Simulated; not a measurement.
An input:

```yaml
crystal:
  lattice:
    - [0.0, 3.7689241218, 3.7689241218]
    - [3.7689241218, 0.0, 3.7689241218]
    - [3.7689241218, 3.7689241218, 0.0]
  atoms:
    - { symbol: Rb, position: [0.0, 0.0, 0.0] }
hamiltonian:
  xc: r2scan
  pseudopotentials:
    kind: paw
    paw:
      Rb: "pseudopotentials/Rb.paw"
basis:
  ecutwfc: 500
  fft_grid_basis: typed
kpoints:
  mp_grid: { grid: [9, 9, 9], shift: [0, 0, 0] }
magnetization:
  spin_polarized: false
scf:
  occupations: { method: fermi_dirac, width: 0.1 }
  lower_state_search: "off"
output:
  stress: true
```

and its output:

```
Engine: dft, x86_64-unknown-linux-gnu
Pseudopotentials: kind: paw
Pseudopotential: Rb, paw, valence charge 9, recommended cutoff 500 eV (meta_gga) 
Functional definition: r2SCAN
  parameter k0 = 0.174
  parameter k1 = 0.065
  parameter a1 = 4.9479
  exchange = r2scan_x(k0 = k0, k1 = k1, a1 = a1)
  correlation = r2scan_c
Crystal: 1 atoms, lattice volume = 107.074 Å³
Basis set: ecut = 500 eV, 2733 PW (Γ), exchange–correlation on 160×160×160 points (64 copies of the dense FFT grid, shifted against one another)
Bands: 9, of which v1, the nominal top of the filled ones, is band 5 counted from 1 (4 counted from 0)
Symmetry: 48 space group operations
Space group: Fm-3m (ITA 225), of the structure as read, at distance tolerance 4.7e-5 Å
k-points: 35 of 729
Non-local potential: Rb, projectors of the file, l = 0: 3, l = 1: 2, l = 2: 2
PAW form: soft (Blöchl's): semilocal exchange-correlation on the pseudo side does not see the compensation charge
PAW frozen core: Rb, regenerated for the run's functional (the file was generated under x = pbe(κ = 0.804, μ = 0.2195149727645171), c = pbe(β = 0.06672455060314922))
PAW one-centre angular grid: Rb, 302 points (default); XC on 160 Gauss nodes
Initial density: superposition of atomic densities (neutral atoms: chi_scale 0, normalization atom), corrected by the library's trained network
Initial wavefunctions: pseudopotential atomic-orbital guess
Functional: x = r2scan, c = r2scan; τ floored in thin density (d = 2e-4 eV/Å³)
SCF iter   1: F=-3277.998655 eV  HF=-3277.993706 eV  |F-HF|=4.95e-3  |Δ(HF+E_count)|=         —  Δρ=2.17e-3  dr2=2.17e-3  dr2_τ=5.52e-4  ethr=1.77e-3  ⟨swp⟩=7.4  Hψ=2670  notcnv=0
SCF iter   2: F=-3278.000578 eV  HF=-3277.998951 eV  |F-HF|=1.63e-3  |Δ(HF+E_count)|=   5.25e-3  Δρ=1.37e-3  dr2=8.92e-4  dr2_τ=7.83e-5  ethr=2.41e-5  ⟨swp⟩=2.0  Hψ=910  notcnv=0
SCF iter   3: F=-3278.000772 eV  HF=-3278.000792 eV  |F-HF|=2.01e-5  |Δ(HF+E_count)|=   1.84e-3  Δρ=2.45e-4  dr2=9.27e-5  dr2_τ=1.39e-5  ethr=9.91e-6  ⟨swp⟩=2.0  Hψ=595  notcnv=0
SCF iter   4: F=-3278.000789 eV  HF=-3278.000778 eV  |F-HF|=1.04e-5  |Δ(HF+E_count)|=   1.37e-5  Δρ=9.33e-5  dr2=2.73e-5  dr2_τ=1.13e-6  ethr=1.03e-6  ⟨swp⟩=2.9  Hψ=458  notcnv=0
SCF iter   5: F=-3278.000791 eV  HF=-3278.000799 eV  |F-HF|=7.89e-6  |Δ(HF+E_count)|=   2.10e-5  Δρ=6.69e-5  dr2=4.72e-6  dr2_τ=1.35e-6  ethr=3.04e-7  ⟨swp⟩=2.7  Hψ=458  notcnv=0
SCF iter   6: F=-3278.000793 eV  HF=-3278.000793 eV  |F-HF|=9.26e-8  |Δ(HF+E_count)|=   6.67e-6  Δρ=1.06e-5  dr2=1.18e-7  dr2_τ=2.52e-8  ethr=5.24e-8  ⟨swp⟩=2.3  Hψ=436  notcnv=0
SCF iter   7: F=-3278.000793 eV  HF=-3278.000793 eV  |F-HF|=9.77e-9  |Δ(HF+E_count)|=   1.17e-7  Δρ=4.15e-6  dr2=6.45e-9  dr2_τ=3.96e-9  ethr=1.11e-9  ⟨swp⟩=4.9  Hψ=1036  notcnv=0
SCF 1 converged in 7 iterations: F = -3278.000793 eV  dr2 = 6.45e-9
SCF converged after 7 iterations
Free energy (F): -3278.000793 eV
Harris-Foulkes:  -3278.000793 eV  (|F-HF|=9.77e-9)
Internal energy: -3277.971622 eV  (E = F + TS)
E sigma→0 (E₀):  -3277.986207 eV
Entropy (-TS):   -0.029171 eV (-29.171 meV/atom)
Fermi energy:    1.389592 eV
--- Per-component energies (eV) ---
  E_band       = -131.050399
  E_kinetic    = 191.040939
  E_local      = -741.009141  (includes V_loc(G=0)·N_el)
  E_nonlocal   = 172.377508
  E_hartree    = 212.127962
  E_xc         = -122.842513
  E_vxc        = -148.551482  (∫ρ·V_xc dr)
  E_paw        = -2634.799422  (= ΣΔE_a)
  E_vpaw       = -37.496982  (= ΣTr[D̂ρ^β])
  E_aug_tail   = -0.000000  (compensation charges beyond the density's cutoff)
  E_vtau       = 8.333776  (kinetic-family band-sum trace: ∫τ·v_τ [+ j·A + Jᵃ·Aᵃ] dr)
  E_ewald      = -354.720027
  E_core_change = -0.146927  (= ΣΔE_core)
  E_smearing   = -0.029171  (= −TS)
  E_closure    = -0.000000  (closes the sum)
  Σ components = -3278.000793   (vs F -3278.000793, Δ=0.00e0)
--- Stress (GPa, compression-positive) ---
       -0.241606       0.000000       0.000000
       -0.000000      -0.241606      -0.000000
        0.000000       0.000000      -0.241606
  P = ⅓ Tr σ = -0.2416 GPa (-2.416 kbar)
```

Launched by

```sh
dft run input.yaml --threads 1 --pin off --max-ram 3584MiB --backend cpu --events-out ev --progress --plain --runs-dir out
```

On 1 thread of Intel(R) Xeon(R) Platinum 8259CL CPU @ 2.50GHz (Skylake/Cascade Lake) (shared host) this took about 11 s of wall time and 9.6 s of CPU time.
